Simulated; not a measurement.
**TiSe (NiAs type): a single-point run**

The task is a single-point run on TiSe (NiAs type). The structure is shown as the input types it.

Computed with an electronic-structure code (DFT PBE, scalar-relativistic, plane waves, PAW, unless a step's input says otherwise).

4 further runs of the same task are left out: 4 that didn't finish. Runs told in other sessions of the task aren't counted.

## (1) The structure to begin with

Symmetry: P6_3/mmc, No. 194, hexagonal system. The conventional cell has a = 3.416 Å, b = 3.416 Å, c = 6.823 Å, α = 90.00°, β = 90.00°, γ = 120.00°. Ti (site symmetry -3m) has 6 Se at 2.61 Å in its first shell of neighbours. Se (site symmetry -6m2) has 6 Ti at 2.61 Å in its first shell of neighbours.

As a file:

```cif
data_structure
_symmetry_space_group_name_H-M 'P 1'
_symmetry_Int_Tables_number 1
_cell_length_a 3.4159
_cell_length_b 3.4159
_cell_length_c 6.8226
_cell_angle_alpha 90.000
_cell_angle_beta 90.000
_cell_angle_gamma 120.000
_cell_volume 68.94
loop_
_atom_site_label
_atom_site_type_symbol
_atom_site_fract_x
_atom_site_fract_y
_atom_site_fract_z
_atom_site_occupancy
Ti1 Ti 0.00000 0.00000 0.00000 1
Ti2 Ti 0.00000 0.00000 0.50000 1
Se1 Se 0.33333 0.66667 0.25000 1
Se2 Se 0.66667 0.33333 0.75000 1
```

## (2) Input and run

File input.yaml:

```yaml
crystal:
  lattice:
    - [3.415891576703, -2.886757344708e-11, 0.0]
    - [-1.707945788326, 2.958248882012, 0.0]
    - [0.0, 0.0, 6.8225809747]
  atoms:
    - { symbol: Ti, position: [0.0, 0.0, 0.0], spin: 2.0 }
    - { symbol: Ti, position: [0.0, 0.0, 0.5], spin: 2.0 }
    - { symbol: Se, position: [0.3333333333333, 0.6666666666667, 0.25] }
    - { symbol: Se, position: [0.6666666666667, 0.3333333333333, 0.75] }
basis:
  ecutwfc: 420
  ecutrho_ratio: 1
kpoints:
  mp_grid: { grid: [12, 12, 6] }
hamiltonian:
  xc: pbe
scf:
  occupations: { method: gaussian, width: 0.05 }
  max_iter: 75
output:
  forces: true
  stress: true
magnetization:
  spin_polarized: true
```

Command:

```bash
$ dft run input.yaml --threads 2 --pin off --max-ram 2662MiB --backend cpu --events-out ev --progress --plain --runs-dir out
```

**Question.** How will this run end, and is anything wrong with its input?

The program finished normally, with warnings (cutoff below recommended, seeded moment not kept). It gives a pressure of 20 GPa, which is large; a structure far from rest gives such values too, whatever the setting.

Look at the input: basis.ecutrho_ratio is 1. The grid or cutoff for the density and potential is too coarse for the wavefunction basis: a density holds Fourier components up to twice the waves' wavevector.

The test: set basis.ecutrho_ratio to 4.

Of two timed runs behind this (inputs of 4 atoms), the shorter needed 18 s of wall time and the longer 42 s, on 2 threads of Arm Neoverse V2. The hosts were shared, so the times are rough. The program was a development build.
